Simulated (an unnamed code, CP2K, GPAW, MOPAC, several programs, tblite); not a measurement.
What each method gives for SnS (zincblende)

SnS in the zincblende structure, relaxed with r2SCAN in the unnamed code, was computed with several methods. It is cubic, F-43m (No. 216); a = 6.480 Å in the conventional setting, 34.02 Å³ an atom. Sn is surrounded by 4 S at 2.81 Å; S is surrounded by 4 Sn at 2.81 Å. Computed, not measured; no magnetism was allowed, and whether the structure is a known phase isn't checked.

```
Sn S
1.0
     0.00000    3.24013    3.24013
     3.24013    0.00000    3.24013
     3.24013    3.24013    0.00000
Sn S
1 1
Cartesian
  0.0000 0.0000 0.0000
  1.6201 1.6201 1.6201
```

Gaps and times are for a single point on this cell; volume and bulk modulus come from each method's own relaxation or energy curve at fixed shape. Times are rough, from shared hosts (Arm Neoverse V2), and each method has its own mesh and cell size. PM6 (MOPAC), PM7 (MOPAC), GFN1-xTB (tblite), GFN2-xTB (tblite) treat a cluster of cells at its zone centre, which samples few k points: where these miss a band edge, the gap comes out too large for that reason alone. Gaps from k meshes are read at a limited set of points (mesh, symmetry points, PBE's band edges), so each method's own least gap may be somewhat smaller. xTB and the PM methods were fitted mostly to molecules, and can miss a solid's gap by electronvolts. Minimal bases can be far off for gaps. GLLB-SC's gap includes the derivative discontinuity. d marks a direct gap, i an indirect one (no mark: not told apart), a dash a value that wasn't computed or didn't pass its checks.

```json
{"method": "light PBE (260 eV and a coarse mesh)", "kind": "light plane-wave", "gap (eV)": "0.12 i", "own volume (Å³/atom)": "–", "bulk modulus (GPa)": "–", "atoms computed": "2", "processor time": "0.81 s"}
{"method": "GFN1-xTB (tblite)", "kind": "tight binding", "gap (eV)": "1.03", "own volume (Å³/atom)": "–", "bulk modulus (GPa)": "–", "atoms computed": "64", "processor time": "–"}
{"method": "PBE/single zeta (GPAW)", "kind": "small basis", "gap (eV)": "0.30 i", "own volume (Å³/atom)": "–", "bulk modulus (GPa)": "–", "atoms computed": "2", "processor time": "–"}
{"method": "PBE/SZV (CP2K)", "kind": "small basis", "gap (eV)": "overlap 0.11", "own volume (Å³/atom)": "33.36", "bulk modulus (GPa)": "56", "atoms computed": "2", "processor time": "–"}
{"method": "PBE", "kind": "semilocal", "gap (eV)": "0.10 i", "own volume (Å³/atom)": "34.75", "bulk modulus (GPa)": "35", "atoms computed": "2", "processor time": "3.9 s"}
{"method": "GFN2-xTB (tblite)", "kind": "tight binding", "gap (eV)": "1.23", "own volume (Å³/atom)": "33.02", "bulk modulus (GPa)": "39", "atoms computed": "64", "processor time": "–"}
{"method": "PM7 (MOPAC)", "kind": "semi-empirical", "gap (eV)": "5.95", "own volume (Å³/atom)": "–", "bulk modulus (GPa)": "–", "atoms computed": "64", "processor time": "–"}
{"method": "PBE/DZVP (CP2K)", "kind": "small basis", "gap (eV)": "0.01", "own volume (Å³/atom)": "35.31", "bulk modulus (GPa)": "35", "atoms computed": "2", "processor time": "–"}
{"method": "PM6 (MOPAC)", "kind": "semi-empirical", "gap (eV)": "5.06", "own volume (Å³/atom)": "–", "bulk modulus (GPa)": "–", "atoms computed": "64", "processor time": "–"}
{"method": "r2SCAN", "kind": "semilocal", "gap (eV)": "0.14 i", "own volume (Å³/atom)": "34.02", "bulk modulus (GPa)": "38", "atoms computed": "2", "processor time": "9.4 s"}
{"method": "GLLB-SC (GPAW)", "kind": "model potential", "gap (eV)": "0.68", "own volume (Å³/atom)": "–", "bulk modulus (GPa)": "–", "atoms computed": "2", "processor time": "–"}
```

Against r2SCAN (0.14 eV) and with closed or daggered gaps left aside, the nearest gap at the points sampled is that of light PBE (260 eV and a coarse mesh) (-0.02 eV) and the farthest that of PM7 (MOPAC) (+5.81 eV). r2SCAN is only a yardstick of convenience: semilocal gaps usually lie below measured ones, which GLLB-SC and hybrids aim to mend.

Volumes against r2SCAN's: PBE/SZV (CP2K) -1.9 %, PBE +2.1 %, GFN2-xTB (tblite) -2.9 %, PBE/DZVP (CP2K) +3.8 %.

No spin-orbit coupling is included; it can move band edges with weight on the heavy atoms by tenths of an eV.
